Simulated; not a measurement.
**TePd: band structure with PBEsol**

Crystal: TePd.

```
CELL_PARAMETERS angstrom
0.00000 3.31060 3.31060
3.31060 0.00000 3.31060
3.31060 3.31060 0.00000
ATOMIC_POSITIONS crystal
Pd 0.00000 0.00000 0.00000
Te 0.25000 0.25000 0.25000
```

Measurements of this composition are mostly on another form, of space group No. 194.

```yaml
Program: an electronic-structure code
Task: band structure
Functional: PBEsol
Potentials_or_basis: built-in PAW
Cutoff: "420 eV (not typed: the program's choice for these potentials)"
k_mesh: 7 × 7 × 7
Occupations: fermi-dirac, width 0.05 eV
Spin: no spin polarisation
Path: "[[\"G\", \"X\", \"W\", \"K\", \"G\", \"L\", \"U\", \"W\", \"L\", \"K\"], [\"U\", \"X\"]]"
Points_for_each_segment_of_the_path: 14
```

```yaml
Pressure: -11.2 GPa
Band_gap_on_the_k_mesh: none (metal or under the smearing width)
```

Levels at the corners of the path, in eV from the Fermi level:
```
point  band 15  band 16  band 17  band 18  band 19  band 20  band 21  band 22
    Γ    -1.76     1.35     1.35     1.35     1.90     5.91     5.91     5.91
    X    -1.66    -1.39    -0.69    -0.69     3.84     4.26     8.86     9.93
    W    -1.57    -1.42    -1.19    -0.45     5.42     5.55     6.58     7.14
    K    -1.73    -1.49    -0.88    -0.27     4.27     5.47     7.90     8.30
    Γ    -1.76     1.35     1.35     1.35     1.90     5.91     5.91     5.91
    L    -1.73    -1.64     0.50     0.50     3.18     6.44     6.44     7.49
    U    -1.73    -1.49    -0.88    -0.27     4.27     5.47     7.90     8.30
    W    -1.57    -1.42    -1.19    -0.45     5.42     5.55     6.58     7.14
    L    -1.73    -1.64     0.50     0.50     3.18     6.44     6.44     7.49
    K    -1.73    -1.49    -0.88    -0.27     4.27     5.47     7.90     8.30
    U    -1.73    -1.49    -0.88    -0.27     4.27     5.47     7.90     8.30
    X    -1.66    -1.39    -0.69    -0.69     3.84     4.26     8.86     9.93
```

It took 11 s on 2 threads of Arm Neoverse V1, on a shared host, peak memory 0.39 GiB.

Caveat: spin-orbit coupling is left out, which moves the levels of the heavy elements; the PAW data sets come from PBE, with cores solved anew for the run's functional, which leaves a small shift of forces and pressure.
